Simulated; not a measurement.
**C: computed properties**

These are results of DFT PBE, scalar-relativistic, plane waves, PAW, not measurements.

Settings: cutoff 420 eV, Γ-centred mesh 12×12×6 on the computed 4-atom cell, Gaussian smearing of 0.02 eV; no spin polarisation.

The structure is relaxed at this level of theory with its symmetry kept, and needn't be the ground state of this composition.

Space group P6_3/mmc (No. 194), hexagonal, a = 2.512 Å, c = 4.180 Å. C is surrounded by 4 C at 1.54–1.57 Å.

| Item | Value |
| --- | --- |
| Volume per atom | 5.71 Å³ |
| Energy over the standard state (uncorrected) | +0.161 eV/atom |
| Kohn–Sham band gap | 3.35 eV |
| Orbital (Löwdin) character of the top 1 eV of the valence band | C 2p 98 % |
| Orbital (Löwdin) character of the lowest 1 eV of the conduction band | C 2p 80 %, unprojected 20 % |

The cell was reached from a generator's guess, though it ends in a space group that the Crystallography Open Database lists for this formula. Kohn–Sham gaps at this level usually fall short of measured ones. Löwdin shares on free-atom orbitals overweight diffuse shells in the empty bands.

Wall times with 4 atoms in the input, where recorded: PBE cell relaxation, 5.1 s; PBE single point, 43 s. They ran on one thread of Intel Xeon Platinum 8375C (Ice Lake). Each time covers all that its run computed. The hosts were shared, so the times are rough. The program was a development build.
